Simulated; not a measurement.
# ZnSnN2 (wurtzite-type ZnSnN2, cations shuffled on the ordered cell's sites): levels of theory, part 2 of 2

The task, for ZnSnN2 (wurtzite-type ZnSnN2, cations shuffled on the ordered cell's sites): compare levels of theory; the runs are relaxing cell and atoms and single point.

DFT PBEsol, scalar-relativistic, plane waves, PAW, and further levels as typed in the inputs.

### 3 Single point: PBE, mesh 3×5×6

It takes the final geometry of step 2.

input.yaml

```yaml
crystal:
  lattice:
    - [11.4802480442, -4.5919e-06, -0.0063015466]
    - [-2.6423e-06, 6.8587988208, 3.321e-07]
    - [-0.0029496532, 2.701e-07, 5.5084809267]
  atoms:
    - { symbol: Zn, position: [0.2151805073, 0.1249996761, 0.5116100578] }
    - { symbol: Zn, position: [0.4713059334, 0.364279918, 0.4948835738] }
    - { symbol: Zn, position: [0.4713060411, 0.885720442, 0.4948836714] }
    - { symbol: Zn, position: [0.7651185549, 0.8808735664, 0.9933956237] }
    - { symbol: Zn, position: [0.6873230312, 0.125000474, 0.4994433676] }
    - { symbol: Zn, position: [0.549040425, 0.6250008034, 0.9963330364] }
    - { symbol: Zn, position: [0.7651187277, 0.3691262365, 0.9933951369] }
    - { symbol: Zn, position: [0.5580372808, 0.125000596, 0.9943152736] }
    - { symbol: Sn, position: [0.3198079748, 0.8824022632, 1.011241432] }
    - { symbol: Sn, position: [0.0418442976, 0.6249999959, 1.0075460158] }
    - { symbol: Sn, position: [0.3198082896, 0.3675978509, 1.0112415727] }
    - { symbol: Sn, position: [0.2213878021, 0.6250000286, 0.5029690825] }
    - { symbol: Sn, position: [0.0474808722, 0.1249997403, 1.0122806128] }
    - { symbol: Sn, position: [0.9361209234, 0.369627629, 0.5081110319] }
    - { symbol: Sn, position: [0.689402495, 0.624999433, 0.5007697196] }
    - { symbol: Sn, position: [0.936120623, 0.8803716974, 0.508111213] }
    - { symbol: "N", position: [0.2843558148, 0.3680790891, 0.380010383] }
    - { symbol: "N", position: [0.2181171715, 0.625000082, 0.888124936] }
    - { symbol: "N", position: [0.4754382047, 0.8748754711, 0.8577431688] }
    - { symbol: "N", position: [0.0351071194, 0.1249994988, 0.3937968593] }
    - { symbol: "N", position: [0.2843563027, 0.8819209251, 0.3800101341] }
    - { symbol: "N", position: [0.2179488769, 0.1249998951, 0.8850854383] }
    - { symbol: "N", position: [0.4754385586, 0.3751255588, 0.8577431088] }
    - { symbol: "N", position: [0.0372142351, 0.624999933, 0.3940595896] }
    - { symbol: "N", position: [0.7769257656, 0.376397036, 0.3612158416] }
    - { symbol: "N", position: [0.7173156716, 0.6249996611, 0.8697503766] }
    - { symbol: "N", position: [0.9646697157, 0.8769650677, 0.8848291729] }
    - { symbol: "N", position: [0.5311948778, 0.1250002862, 0.3499056916] }
    - { symbol: "N", position: [0.7769253059, 0.873602395, 0.3612164744] }
    - { symbol: "N", position: [0.7205498616, 0.1249997439, 0.8511070369] }
    - { symbol: "N", position: [0.9646699809, 0.3730345129, 0.8848290394] }
    - { symbol: "N", position: [0.5253687581, 0.6250004935, 0.3600504071] }
scf:
  occupations: { method: gaussian, width: 0.05 }
output:
  forces: false
  stress: false
  eigenvalues: true
kpoints:
  mp_grid: { grid: [3, 5, 6] }
hamiltonian:
  xc: pbe
```

Command:

```sh
$ dft run input.yaml --threads 8 --pin off --max-ram 32768MiB --backend cpu --events-out ev --progress --plain --runs-dir out
```

Standard output (excerpt; [...] marks lines left out):

```text
Warning: the atoms were moved onto the symmetric positions of the space group found under crystal.symmetry.tolerance 1.0e-5 (fractional; no operation is sought that the atoms, as they stand in a round, miss by more than twice it, and no atom is moved by as much as it), and the run uses [...]
Warning: RAYON_NUM_THREADS=8 ignored (pool sized by the plan → 8); use --threads N
[...]
Pseudopotentials: kind: paw
Pseudopotential: Zn, paw, valence charge 12, recommended cutoff 420 eV (normal), Zn.paw
Pseudopotential: Sn, paw, valence charge 14, recommended cutoff 420 eV (normal), Sn.paw
Pseudopotential: N, paw, valence charge 5, recommended cutoff 420 eV (normal), N.paw
Functional definition: PBE
[...]
Crystal: 32 atoms, lattice volume = 433.742 Å³
Basis set: ecut = 420 eV, 8507 PW (Γ)
Bands: 176, of which v1, the nominal top of the filled ones, is band 144 counted from 1 (143 counted from 0)
Symmetry: 2 space group operations
Space group: Pm (ITA 6), of the structure as read, at distance tolerance 7.6e-5 Å
k-points: 30 of 90 (time reversal used)
[...]
SCF iter   1: F=—  HF=-80882.025817 eV  |F-HF|=—  |Δ(HF+E_count)|=         —  Δρ=6.62e-3  dr2=1.01e0  ethr=1.77e-3  ⟨swp⟩=6.0  Hψ=22194  notcnv=0  defer=340
[...]
SCF iter  14: F=-80881.921030 eV  HF=-80881.921030 eV  |F-HF|=4.05e-8  |Δ(HF+E_count)|=   1.57e-7  Δρ=2.16e-6  dr2=6.62e-8  ethr=3.47e-11  ⟨swp⟩=8.3  Hψ=22843  notcnv=0
[...]
SCF converged after 14 iterations
Free energy (F): -80881.921030 eV
[...]
E sigma→0 (E₀):  -80881.917898 eV
Entropy (-TS):   -0.006264 eV (-0.196 meV/atom)
Fermi energy:    10.889023 eV
[...]
--- Band table (eV; the first three rows and the last of 30) ---
[...]
```

It took 64 s on 8 threads of Arm Neoverse V2, shared host; peak memory 3.9 GiB.

### 4 Single point: HSE06, mesh 2×2×2

It takes the final geometry of step 2.

input.yaml, as its differences from that of step 3:

```diff
@@ -39,3 +39,3 @@
 scf:
-  occupations: { method: gaussian, width: 0.05 }
+  occupations: { method: gaussian, width: 0.02 }
 output:
@@ -44,5 +44,8 @@
   eigenvalues: true
+  eigenstates:
+    kpoints: [[0, 0, 0], [0.1, 0.0, 0.0], [0.0, 0.1, 0.0], [0.0, 0.0, 0.1]]
+    e_range: [-2, 4]
 kpoints:
-  mp_grid: { grid: [3, 5, 6] }
+  mp_grid: { grid: [2, 2, 2] }
 hamiltonian:
-  xc: pbe
+  xc: hse06
```

Command:

```sh
$ dft run input.yaml --threads 8 --pin off --max-ram 32768MiB --backend cpu --events-out ev --progress --plain --runs-dir out
```

Standard output (excerpt; [...] marks lines left out):

```text
Warning: the atoms were moved onto the symmetric positions of the space group found under crystal.symmetry.tolerance 1.0e-5 (fractional; no operation is sought that the atoms, as they stand in a round, miss by more than twice it, and no atom is moved by as much as it), and the run uses [...]
Warning: RAYON_NUM_THREADS=8 ignored (pool sized by the plan → 8); use --threads N
[...]
Pseudopotentials: kind: paw
Pseudopotential: Zn, paw, valence charge 12, recommended cutoff 420 eV (normal), Zn.paw
Pseudopotential: Sn, paw, valence charge 14, recommended cutoff 420 eV (normal), Sn.paw
Pseudopotential: N, paw, valence charge 5, recommended cutoff 420 eV (normal), N.paw
Functional definition: HSE06
[...]
Crystal: 32 atoms, lattice volume = 433.742 Å³
Basis set: ecut = 420 eV, 8507 PW (Γ)
Bands: 176, of which v1, the nominal top of the filled ones, is band 144 counted from 1 (143 counted from 0)
Symmetry: 2 space group operations
Space group: Pm (ITA 6), of the structure as read, at distance tolerance 7.6e-5 Å
k-points: 8
[...]
Frozen-core exchange: fock
[...]
hybrid outer 1: dexx = +1.562e-1 eV, tail = 1.01e-1 eV
[...]
Frozen-core exchange: fock
[...]
SCF 3 stopped early in 6 iterations: F = -80911.969512 eV  dr2 = 2.91e-4
hybrid outer 2: dexx = +4.702e-3 eV, tail = 9.18e-4 eV, Δε = 1.26e-1 eV (about 1.59e-2 eV left of the loop's levels)
[...]
Frozen-core exchange: fock
[...]
SCF iter  10: F=-80911.969748 eV  HF=-80911.969749 eV  |F-HF|=1.27e-8  |Δ(HF+E_count)|=   8.25e-8  Δρ=2.36e-6  dr2=4.79e-8  ethr=2.95e-11  ⟨swp⟩=3.5  Hψ=3107  notcnv=0
[...]
hybrid outer 3: dexx = +9.413e-6 eV, tail = 1.27e-7 eV, Δε = 4.81e-3 eV (about 1.40e-4 eV left of the loop's levels)
NSCF: frozen V_eff on 4 k-points
hybrid SCF converged: 3 outer / 30 inner (+18 warm-up), last move |dexx| = 9.41e-6 eV, tail = 1.27e-7 eV
Stability not checked: this state was not tested for a lower state beside it, because the functional holds exact exchange (a hybrid, or Hartree-Fock), whose exchange loop this test does not read (fock_operator; see scf.lower_state_search)
Free energy (F): -80911.969749 eV
Frozen-core exchange: fock
[...]
E sigma→0 (E₀):  -80911.969733 eV
Entropy (-TS):   -0.000032 eV (-0.001 meV/atom)
Fermi energy:    10.535120 eV
[...]
--- Band table (eV; the first three rows and the last of 8) ---
[...]
```

Run time: 6.1 min. Hardware: 8 threads of Arm Neoverse V2, shared host; peak memory 9.2 GiB.

### 5 Results

What follows sums up all 2 parts.

| step | level | k mesh | volume (Å³/atom) | pressure (GPa) | energy (eV) | gap on the mesh (eV) | time |
| --- | --- | --- | --- | --- | --- | --- | --- |
| 2 | PBEsol | 2×3×4 | 13.55 | 0.0 | -79896.720 | 0.00 | 6.3 min |
| 3 | PBE | 3×5×6 | 13.55 | n/a | -80881.918 | 0.00 | 64 s |
| 4 | HSE06 | 2×2×2 | 13.55 | n/a | -80911.970 | 0.08 | 6.1 min |

Totals of different systems or levels have different zeros; only balanced differences at one level mean anything.

```
            quantity                                                                       value
relaxed cell, step 2  a = 5.508 Å, b = 6.859 Å, c = 11.480 Å, α = 90.00°, β = 90.06°, γ = 90.00°
```

In words: The rows set the runs side by side; convergence of the settings was not tested in this session.
